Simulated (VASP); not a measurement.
From an unnamed-code input to VASP: RbCl (zincblende)

Unnamed-code input

```yaml
crystal:
  lattice:
    - [0.0, 3.7091793317, 3.7091793317]
    - [3.7091793317, 0.0, 3.7091793317]
    - [3.7091793317, 3.7091793317, 0.0]
  atoms:
    - { symbol: Rb, position: [0.0, 0.0, 0.0] }
    - { symbol: Cl, position: [0.25, 0.25, 0.25] }
kpoints:
  mp_grid: { grid: [6, 6, 6] }
hamiltonian:
  xc: lda
scf:
  occupations: { method: fermi_dirac, width: 0.02 }
relax:
  f_tol: 0.005
  cell: {}
```

Q: Which VASP files do the same job?

A: 

INCAR

```
PREC = Accurate
LREAL = .FALSE.
LCHARG = .FALSE.
EDIFF = 1E-7
ISMEAR = -1
EDIFFG = -5E-3
NBANDS = 15
NELM = 120
NSW = 40
SIGMA = 0.02
GGA = CA
ENCUT = 600
IBRION = 2
LWAVE = .FALSE.
LASPH = .TRUE.
ISIF = 3
```

KPOINTS

```
KPOINTS created by Atomic Simulation Environment
0
Gamma
6 6 6
0 0 0
```

POSCAR

```
Rb Cl
 1.0000000000000000
     0.0000000000000000    3.7091793316842185    3.7091793316842185
     3.7091793316842185    0.0000000000000000    3.7091793316842185
     3.7091793316842185    3.7091793316842185    0.0000000000000000
 Rb  Cl
   1   1
Cartesian
  0.0000000000000000  0.0000000000000000  0.0000000000000000
  1.8545896658421093  1.8545896658421093  1.8545896658421093
```

VASP ran with the recommended LDA PAW datasets (16 valence electrons in the cell). Other inputs would serve too.

```json
{"": "relaxed cell vector lengths", "unnamed code": "5.035, 5.035, 5.035 Å", "VASP": "5.034, 5.034, 5.034 Å"}
{"": "relaxed cell volume", "unnamed code": "90.26 Å³", "VASP": "90.20 Å³"}
```

Each program uses its own PAW datasets. VASP's cell holds 16 valence electrons and the unnamed code's 16. LDA means the Perdew–Zunger form with relativistic exchange in VASP and the Perdew–Wang form in the unnamed code.

Time and hardware: the LDA relaxation behind this (2 atoms in its input) needed 29 s of wall time on one MPI rank of Intel Xeon Platinum 8488C. Launch command: `mpirun -np 1 vasp_std`. The host was shared with other jobs.
